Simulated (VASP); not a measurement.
**CaS in VASP: one cell, several levels of theory**

Aim: gap, levels, forces and stress of rocksalt CaS, under -2.3 % strain along [111] alone at fixed geometry. Runs: PBE, r2SCAN.

The runs shown are made with VASP 6.6.1. PAW datasets, plane waves. No spin polarisation and no zero-point or thermal motion.

### Step 1. Starting point

The cell comes from an earlier relaxation with r2SCAN in another program, then strained, with the atoms relaxed again.

Space group R-3m (No. 166), trigonal; conventional cell a = 4.028 Å, c = 9.641 Å, 22.57 Å³ an atom. Near Ca stand 6 S at 2.83 Å; near S stand 6 Ca at 2.83 Å.

As a file:

```xyz
2
Lattice="-0.0433 2.8047 2.8047 2.8047 -0.0433 2.8047 2.8047 2.8047 -0.0433" Properties=species:S:1:pos:R:3 pbc="T T T"
Ca    0.0000    0.0000    0.0000
S     2.7830    2.7830    2.7830
```

### Step 2. PBE at this geometry

The input, INCAR:

```
ENCUT = 520.000000
SIGMA = 0.020000
EDIFF = 1.00e-07
GGA = PE
PREC = Accurate
IBRION = -1
ISIF = 2
ISMEAR = -1
NBANDS = 15
NELM = 120
NSW = 0
LASPH = .TRUE.
LCHARG = .FALSE.
LWAVE = .FALSE.
LREAL = .FALSE.
```

The input, KPOINTS:

```
KPOINTS created by Atomic Simulation Environment
0
Gamma
8 8 8
0 0 0
```

The input, KPOINTS_OPT:

```
special points
6
Reciprocal
0.0000000000 0.0000000000 0.0000000000 1
0.5000000000 0.0000000000 0.5000000000 1
0.6250000000 0.2500000000 0.6250000000 1
0.3750000000 0.3750000000 0.7500000000 1
0.5000000000 0.5000000000 0.5000000000 1
0.5000000000 0.2500000000 0.7500000000 1
```

The input, POSCAR:

```
Ca S
 1.0000000000000000
    -0.0432887652000000    2.8046563143999999    2.8046563143999999
     2.8046563143999999   -0.0432887652000000    2.8046563143999999
     2.8046563143999999    2.8046563143999999   -0.0432887652000000
 Ca  S
   1   1
Cartesian
  0.0000000000000000  0.0000000000000000  0.0000000000000000
  2.7830119317999995  2.7830119317999995  2.7830119317999995
```

The run uses the recommended PBE PAW datasets (16 valence electrons a neutral cell).

Launch:

```console
mpirun -np 1 vasp_std
```

Standard output, without the iteration lines:

```text
POSCAR found type information on POSCAR CaS
 POSCAR found :  2 types and       2 ions
 LDA part: xc-table for (Slater+PW92), standard interpolation
 POSCAR, INCAR and KPOINTS ok, starting setup
 FFT: planning ... GRIDC
 FFT: planning ... GRID_SOFT
 FFT: planning ... GRID
 WAVECAR not read
 entering main loop
 Start KPOINTS_OPT (optional k-point list driver)
k-point batch [1-6\6]
```

OSZICAR:

```text
N       E                     dE             d eps       ncg     rms          rms(c)
DAV:   1     0.109629037583E+03    0.10963E+03   -0.75857E+03  1950   0.100E+03
DAV:   2    -0.582474647413E+01   -0.11545E+03   -0.10918E+03  2377   0.252E+02
DAV:   3    -0.104146956998E+02   -0.45899E+01   -0.45485E+01  2708   0.483E+01
DAV:   4    -0.106026056748E+02   -0.18791E+00   -0.18784E+00  2805   0.852E+00
DAV:   5    -0.106038269675E+02   -0.12213E-02   -0.12213E-02  2697   0.754E-01    0.507E+00
DAV:   6    -0.103541161407E+02    0.24971E+00   -0.37693E-01  2356   0.320E+00    0.341E+00
DAV:   7    -0.103453041474E+02    0.88120E-02   -0.10648E-01  2576   0.205E+00    0.181E+00
DAV:   8    -0.103517213494E+02   -0.64172E-02   -0.19179E-02  2258   0.116E+00    0.313E-01
DAV:   9    -0.103512885381E+02    0.43281E-03   -0.10371E-03  2475   0.324E-01    0.771E-02
DAV:  10    -0.103515192267E+02   -0.23069E-03   -0.27635E-04  2439   0.121E-01    0.260E-02
DAV:  11    -0.103515622990E+02   -0.43072E-04   -0.72237E-05  2377   0.708E-02    0.251E-02
DAV:  12    -0.103515620157E+02    0.28329E-06   -0.37665E-06  2537   0.136E-02    0.682E-03
DAV:  13    -0.103515619609E+02    0.54805E-07   -0.49237E-07  2497   0.484E-03
   1 F= -.10351562E+02 E0= -.10351562E+02  d E =-.105558E-11
       N       E                     dE             ncg
DAV:   1     0.127762904008E+04   -0.30710E+04      180
DAV:   2     0.567305178588E+03   -0.71032E+03      236
DAV:   3     0.539964256790E+03   -0.27341E+02      236
DAV:   4     0.538397555215E+03   -0.15667E+01      263
DAV:   5     0.538386242800E+03   -0.11312E-01      236
DAV:   6     0.538385980788E+03   -0.26201E-03      270
DAV:   7     0.538385978911E+03   -0.18768E-05      236
DAV:   8     0.538385978847E+03   -0.64267E-07      191
```

The lines after F= are the extra pass for the points of KPOINTS_OPT, at fixed density; their E is not a total energy.

OUTCAR, selected sections:

```text
k-points           NKPTS =     65   k-points in BZ     NKDIM =     65   number of bands    NBANDS=     15

   NELECT =      16.0000    total number of electrons

   dimension x,y,z NGX =    30 NGY =   30 NGZ =   30
   dimension x,y,z NGXF=    60 NGYF=   60 NGZF=   60

  energy-cutoff  :      520.00
  volume of cell :       45.14
      direct lattice vectors                 reciprocal lattice vectors
    -0.043288765  2.804656314  2.804656314    -0.174199756  0.176930610  0.176930610
     2.804656314 -0.043288765  2.804656314     0.176930610 -0.174199756  0.176930610
     2.804656314  2.804656314 -0.043288765     0.176930610  0.176930610 -0.174199756

 k-points in reciprocal lattice and weights: KPOINTS created by Atomic Simulation Env
   0.00000000  0.00000000  0.00000000       0.002
   0.12500000  0.00000000  0.00000000       0.012
   0.25000000  0.00000000  0.00000000       0.012
   0.37500000  0.00000000 -0.00000000       0.012
   0.50000000  0.00000000  0.00000000       0.006
   0.12500000  0.12500000 -0.00000000       0.012
   0.25000000  0.12500000  0.00000000       0.023
   0.37500000  0.12500000 -0.00000000       0.023
[... 57 more k-points ...]

 E-fermi :   3.3945

 k-point     1 :       0.0000    0.0000    0.0000
  band No.  band energies     occupation
      1     -36.2312      2.00000
      2     -17.2169      2.00000
      3     -17.2125      2.00000
      4     -17.2125      2.00000
      5      -8.5097      2.00000
      6       2.8542      2.00000
      7       2.8542      2.00000
      8       2.9700      2.00000
      9       6.9867      0.00000
     10       6.9867      0.00000
     11       7.0666      0.00000
     12       7.2918      0.00000
     13       7.6680      0.00000
     14       7.6680      0.00000
     15      13.8121      0.00000

 k-point     2 :       0.1250    0.0000    0.0000
  band No.  band energies     occupation
      1     -36.2293      2.00000
      2     -17.2409      2.00000
      3     -17.2185      2.00000
      4     -17.2142      2.00000
      5      -8.3968      2.00000
      6       2.1941      2.00000
      7       2.6211      2.00000
      8       2.7255      2.00000
      9       7.0433      0.00000
     10       7.2273      0.00000
     11       7.3833      0.00000
     12       7.9272      0.00000
     13       8.0812      0.00000
     14       8.0987      0.00000
     15      13.9632      0.00000

 k-point     3 :       0.2500    0.0000    0.0000
  band No.  band energies     occupation
      1     -36.2249      2.00000
      2     -17.3066      2.00000
      3     -17.2240      2.00000
      4     -17.2183      2.00000
      5      -8.1100      2.00000
      6       1.0086      2.00000
      7       2.1644      2.00000
      8       2.2699      2.00000
      9       7.2062      0.00000
     10       7.8241      0.00000
     11       7.9590      0.00000
     12       9.1226      0.00000
     13       9.1275      0.00000
     14       9.2898      0.00000
     15      13.3609      0.00000

 k-point     4 :       0.3750    0.0000   -0.0000
  band No.  band energies     occupation
      1     -36.2205      2.00000
      2     -17.3705      2.00000
      3     -17.2294      2.00000
      4     -17.2225      2.00000
      5      -7.7975      2.00000
      6       0.0671      2.00000
      7       1.7977      2.00000
      8       1.9056      2.00000
      9       7.6614      0.00000
     10       8.6091      0.00000
     11       8.7294      0.00000
     12       9.5841      0.00000
     13      10.3320      0.00000
     14      10.3397      0.00000
     15      12.8060      0.00000

 k-point     5 :       0.5000    0.0000    0.0000
  band No.  band energies     occupation
      1     -36.2187      2.00000
      2     -17.3964      2.00000
      3     -17.2316      2.00000
      4     -17.2242      2.00000
      5      -7.6582      2.00000
      6      -0.2894      2.00000
      7       1.6632      2.00000
      8       1.7721      2.00000
      9       8.1823      0.00000
     10       8.9641      0.00000
     11       9.0773      0.00000
     12       9.2576      0.00000
     13      11.1404      0.00000
     14      11.1908      0.00000
     15      11.7468      0.00000

[... the tables of k-points 6 to 65 left out ...]

  Total        0.5832501      0.5832501      0.5832501      0.1404256      0.1404256      0.1404256
  in kB       20.6993708     20.6993708     20.6993708      4.9836620      4.9836620      4.9836620
  external PRESSURE =      20.6993708 kB  Pullay stress =       0.0000000 kB

 POSITION                                       TOTAL-FORCE (eV/Angst)
 -----------------------------------------------------------------------------------
      0.00000      0.00000      0.00000         0.000000     -0.000000      0.000000
      2.78301      2.78301      2.78301         0.000000      0.000000     -0.000000
 -----------------------------------------------------------------------------------
    total drift:                               -0.000000      0.000000      0.000000

  FREE ENERGIE OF THE ION-ELECTRON SYSTEM (eV)
  ---------------------------------------------------
  free  energy   TOTEN  =       -10.3515619609 eV

  energy  without entropy=      -10.3515619609  energy(sigma->0) =      -10.35156196
```

The levels at the points of KPOINTS_OPT are read from vasprun.xml.

Band energies at the special points (eV, zero at the top of v, the last band that the electrons fill by count):

```
point    v−1      v     c   c+1
    Γ  -0.12   0.00  4.02  4.02
    X  -0.96  -0.84  2.22  5.56
    U  -1.98  -1.19  3.61  6.27
    K  -1.98  -1.19  3.61  6.27
    L  -1.36  -1.36  5.11  6.09
    W  -1.88  -1.67  4.76  4.78
```

Gap with PBE: 2.22 eV, valence top at Γ, conduction bottom at X. Least direct gap: 3.07 eV. Pressure: 2.07 GPa; the forces vanish within 0.01 eV/Å.

### Step 3. r2SCAN at this geometry

The input, INCAR:

```
ENCUT = 520.000000
SIGMA = 0.010000
EDIFF = 1.00e-07
ALGO = Normal
METAGGA = R2SCAN
PREC = Accurate
IBRION = -1
ISIF = 2
ISMEAR = 0
NBANDS = 15
NELM = 120
NSW = 0
LASPH = .TRUE.
LCHARG = .FALSE.
LWAVE = .FALSE.
LREAL = .FALSE.
```

KPOINTS is that of step 2.

KPOINTS_OPT is that of step 2.

POSCAR is that of step 2.

Launch:

```console
mpirun -np 1 vasp_std
```

Printed to the terminal (iteration lines stand in OSZICAR):

```text
POSCAR found type information on POSCAR CaS
 POSCAR found :  2 types and       2 ions
 -----------------------------------------------------------------------------
|                                                                             |
|                                                                             |
|     You enforced a specific xc type in the INCAR file but a different       |
|     I HOPE YOU KNOW WHAT YOU ARE DOING!                                     |
|                                                                             |
 -----------------------------------------------------------------------------

 LDA part: xc-table for (None), standard interpolation
 POSCAR, INCAR and KPOINTS ok, starting setup
 FFT: planning ... GRIDC
 FFT: planning ... GRID_SOFT
 FFT: planning ... GRID
 WAVECAR not read
 entering main loop
 Start KPOINTS_OPT (optional k-point list driver)
k-point batch [1-6\6]
```

OSZICAR:

```text
N       E                     dE             d eps       ncg     rms          rms(c)
DAV:   1     0.101295306911E+03    0.10130E+03   -0.77362E+03  1950   0.103E+03
DAV:   2    -0.182396471075E+02   -0.11953E+03   -0.11287E+03  2419   0.260E+02
DAV:   3    -0.230005988103E+02   -0.47610E+01   -0.47113E+01  2772   0.503E+01
DAV:   4    -0.232045529842E+02   -0.20395E+00   -0.20386E+00  2702   0.907E+00
DAV:   5    -0.232059976769E+02   -0.14447E-02   -0.14446E-02  2733   0.794E-01    0.487E+00
DAV:   6    -0.199198017697E+02    0.32862E+01   -0.15497E+00  2835   0.109E+01    0.443E+00
DAV:   7    -0.199316096713E+02   -0.11808E-01   -0.32258E-01  2272   0.346E+00    0.171E+00
DAV:   8    -0.199298650127E+02    0.17447E-02   -0.26848E-02  2232   0.109E+00    0.892E-01
DAV:   9    -0.199309204253E+02   -0.10554E-02   -0.59099E-03  2321   0.756E-01    0.258E-01
DAV:  10    -0.199309433570E+02   -0.22932E-04   -0.18761E-04  2630   0.125E-01    0.889E-02
DAV:  11    -0.199309605991E+02   -0.17242E-04   -0.15025E-04  2195   0.846E-02    0.723E-02
DAV:  12    -0.199309663299E+02   -0.57308E-05   -0.10096E-05  3040   0.240E-02    0.169E-02
DAV:  13    -0.199309678673E+02   -0.15374E-05   -0.81655E-07  2133   0.693E-03    0.403E-03
DAV:  14    -0.199309681485E+02   -0.28118E-06   -0.74478E-08  1578   0.230E-03    0.747E-04
DAV:  15    -0.199309681891E+02   -0.40608E-07   -0.12249E-08  1206   0.934E-04
   1 F= -.19930968E+02 E0= -.19930968E+02  d E =-.220122E-47
       N       E                     dE             ncg
DAV:   1     0.124337975706E+04   -0.31053E+04      180
DAV:   2     0.498666923050E+03   -0.74471E+03      229
DAV:   3     0.469867371848E+03   -0.28800E+02      229
DAV:   4     0.468171127089E+03   -0.16962E+01      270
DAV:   5     0.468157666034E+03   -0.13461E-01      236
DAV:   6     0.468157353620E+03   -0.31241E-03      284
DAV:   7     0.468157351268E+03   -0.23528E-05      243
DAV:   8     0.468157351184E+03   -0.83371E-07      220
```

OUTCAR, selected sections:

```text
k-points           NKPTS =     65   k-points in BZ     NKDIM =     65   number of bands    NBANDS=     15

   NELECT =      16.0000    total number of electrons

   dimension x,y,z NGX =    30 NGY =   30 NGZ =   30
   dimension x,y,z NGXF=    60 NGYF=   60 NGZF=   60

  energy-cutoff  :      520.00
  volume of cell :       45.14
      direct lattice vectors                 reciprocal lattice vectors
    -0.043288765  2.804656314  2.804656314    -0.174199756  0.176930610  0.176930610
     2.804656314 -0.043288765  2.804656314     0.176930610 -0.174199756  0.176930610
     2.804656314  2.804656314 -0.043288765     0.176930610  0.176930610 -0.174199756

 k-points in reciprocal lattice and weights: KPOINTS created by Atomic Simulation Env
   0.00000000  0.00000000  0.00000000       0.002
   0.12500000  0.00000000  0.00000000       0.012
   0.25000000  0.00000000  0.00000000       0.012
   0.37500000  0.00000000 -0.00000000       0.012
   0.50000000  0.00000000  0.00000000       0.006
   0.12500000  0.12500000 -0.00000000       0.012
   0.25000000  0.12500000  0.00000000       0.023
   0.37500000  0.12500000 -0.00000000       0.023
[... 57 more k-points ...]

 E-fermi :   2.8333

 k-point     1 :       0.0000    0.0000    0.0000
  band No.  band energies     occupation
      1     -37.9908      2.00000
      2     -18.0973      2.00000
      3     -18.0923      2.00000
      4     -18.0923      2.00000
      5      -9.2200      2.00000
      6       2.6126      2.00000
      7       2.6126      2.00000
      8       2.7342      2.00000
      9       7.2513      0.00000
     10       7.2513      0.00000
     11       7.4044      0.00000
     12       7.7733      0.00000
     13       7.9771      0.00000
     14       7.9771      0.00000
     15      14.3082      0.00000

 k-point     2 :       0.1250    0.0000    0.0000
  band No.  band energies     occupation
      1     -37.9890      2.00000
      2     -18.1216      2.00000
      3     -18.0987      2.00000
      4     -18.0939      2.00000
      5      -9.1038      2.00000
      6       1.9745      2.00000
      7       2.3839      2.00000
      8       2.4936      2.00000
      9       7.3327      0.00000
     10       7.5018      0.00000
     11       7.6639      0.00000
     12       8.3944      0.00000
     13       8.3976      0.00000
     14       8.4609      0.00000
     15      14.4368      0.00000

 k-point     3 :       0.2500    0.0000    0.0000
  band No.  band energies     occupation
      1     -37.9846      2.00000
      2     -18.1889      2.00000
      3     -18.1039      2.00000
      4     -18.0977      2.00000
      5      -8.8091      2.00000
      6       0.7844      2.00000
      7       1.9280      2.00000
      8       2.0385      2.00000
      9       7.5127      0.00000
     10       8.1274      0.00000
     11       8.2665      0.00000
     12       9.4713      0.00000
     13       9.4848      0.00000
     14       9.7906      0.00000
     15      13.8378      0.00000

 k-point     4 :       0.3750    0.0000   -0.0000
  band No.  band energies     occupation
      1     -37.9802      2.00000
      2     -18.2544      2.00000
      3     -18.1090      2.00000
      4     -18.1015      2.00000
      5      -8.4887      2.00000
      6      -0.1767      2.00000
      7       1.5569      2.00000
      8       1.6696      2.00000
      9       7.9827      0.00000
     10       8.9557      0.00000
     11       9.0788      0.00000
     12      10.0143      0.00000
     13      10.7302      0.00000
     14      10.7388      0.00000
     15      13.2325      0.00000

 k-point     5 :       0.5000    0.0000    0.0000
  band No.  band energies     occupation
      1     -37.9784      2.00000
      2     -18.2810      2.00000
      3     -18.1111      2.00000
      4     -18.1030      2.00000
      5      -8.3461      2.00000
      6      -0.5423      2.00000
      7       1.4201      2.00000
      8       1.5337      2.00000
      9       8.5163      0.00000
     10       9.3461      0.00000
     11       9.4577      0.00000
     12       9.6420      0.00000
     13      11.5787      0.00000
     14      11.6304      0.00000
     15      12.1288      0.00000

[... the tables of k-points 6 to 65 left out ...]

  Total        0.5035907      0.5035907      0.5035907      0.1506170      0.1506170      0.1506170
  in kB       17.8722802     17.8722802     17.8722802      5.3453520      5.3453520      5.3453520
  external PRESSURE =      17.8722802 kB  Pullay stress =       0.0000000 kB

 POSITION                                       TOTAL-FORCE (eV/Angst)
 -----------------------------------------------------------------------------------
      0.00000      0.00000      0.00000         0.000000     -0.000000      0.000000
      2.78301      2.78301      2.78301        -0.000000      0.000000     -0.000000
 -----------------------------------------------------------------------------------
    total drift:                               -0.000000      0.000000      0.000000

  FREE ENERGIE OF THE ION-ELECTRON SYSTEM (eV)
  ---------------------------------------------------
  free  energy   TOTEN  =       -19.9309681891 eV

  energy  without entropy=      -19.9309681891  energy(sigma->0) =      -19.93096819
```

The levels at the points of KPOINTS_OPT are read from vasprun.xml.

Band energies at the special points (eV, zero at the top of v, the last band that the electrons fill by count):

| point | v−1 | v | c | c+1 |
| --- | --- | --- | --- | --- |
| Γ | -0.12 | 0.00 | 4.52 | 4.52 |
| X | -0.98 | -0.86 | 2.67 | 6.14 |
| U | -1.98 | -1.21 | 4.10 | 6.87 |
| K | -1.98 | -1.21 | 4.10 | 6.87 |
| L | -1.37 | -1.37 | 5.67 | 6.71 |
| W | -1.91 | -1.68 | 5.29 | 5.31 |

Gap with r2SCAN: 2.67 eV, valence top at Γ, conduction bottom at X. Least direct gap: 3.53 eV. Pressure: 1.79 GPa; the forces vanish within 0.01 eV/Å.

### Step 4. Summary

| level | gap (eV) | pressure (GPa) |
| --- | --- | --- |
| PBE | 2.22 | 2.07 |
| r2SCAN | 2.67 | 1.79 |

What this shows: The gap runs from 2.22 eV (PBE) to 2.67 eV (r2SCAN).
